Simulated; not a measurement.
Theory: DFT PBE, scalar-relativistic, plane waves, PAW. Settings: cutoff 420 eV, Γ-centred meshes spaced at most about 0.3 Å⁻¹, and about 0.25 Å⁻¹ or finer for metals (2π included), Gaussian smearing. No spin polarisation.

Each guess is relaxed in cell and atoms at zero pressure, on a coarse mesh first where it starts far from rest and then on a converged one. The steps can't lower the symmetry of the start, but it can rise. Energies are static (0 K, no zero-point motion).

Two unrelaxed guesses for ScTa3F:

Guess 1.

```
Sc Ta F
1.0
     4.37037    0.00000    0.00000
     0.00000    4.37037    0.00000
     0.00000    0.00000    4.37037
Sc Ta F
1 3 1
Direct
  0.00000 0.00000 0.00000
  0.50000 0.50000 0.00000
  0.50000 0.00000 0.50000
  0.00000 0.50000 0.50000
  0.50000 0.50000 0.50000
```

Guess 2.

```
Sc Ta F
1.0
     2.23419   -3.60228    0.00000
     2.23419    3.60228    0.00000
     0.00000    0.00000    5.83932
Sc Ta F
1 3 1
Direct
  0.50000 0.50000 0.00000
  0.20671 0.20671 0.50000
  0.79329 0.79329 0.50000
  0.00000 0.00000 0.00000
  0.50000 0.50000 0.50000
```

**Question.** Which guess leads to the lower structure, and by how much?

**Answer.** Guess 1 ends lower, by 48 meV/atom. Guess 1: Pm-3m at 16.7 Å³/atom → Pm-3m (antiperovskite type) at 17.2 Å³/atom; Guess 2: Cmmm at 18.8 Å³/atom → Cmmm at 19.2 Å³/atom. Counting Sc or Ta atoms around F (for each partner element, those within 1.25 times its shortest distance or 1.15 times the sum of covalent radii, where it is the nearest in units of that sum or under 1.3), the end of guess 1 has F 6 and the end of guess 2 has F 4. End of guess 1. Conventional cell: a = 4.415 Å. Sc has 12 Ta at 3.12 Å; Ta is surrounded by 2 F at 2.21 Å, 4 Sc at 3.12 Å and 8 Ta at 3.12 Å; F is surrounded by 6 Ta at 2.21 Å. End of guess 2. Conventional cell: a = 5.802 Å, b = 7.125 Å, c = 4.645 Å. Around Sc lie 2 F at 2.32 Å, 2 Ta at 2.90 Å, 4 Ta at 3.16 Å and 2 Ta at 3.56 Å; around Ta on a site of symmetry m2m lie 1 F at 2.14 Å, 5 Ta at 2.73–2.99 Å and 2 Sc at 3.16 Å; F has 2 Ta at 2.14 Å and 2 Sc at 2.32 Å; 1 more site not described.

Ends held by symmetry can be saddle points. Neither end is the lowest form computed: that has space group P4/mmm (No. 123) and lies 0.68 eV/atom below the better end. Even the lowest of the cells shown lies +0.09 eV/atom against the elements. Spin–orbit coupling, which can matter for Ta, is left out. A magnetic state wasn't ruled out in cells without spin, among them Pm-3m, Cmmm. Some candidate types were left out of the draw beforehand, so a known form may be missing.
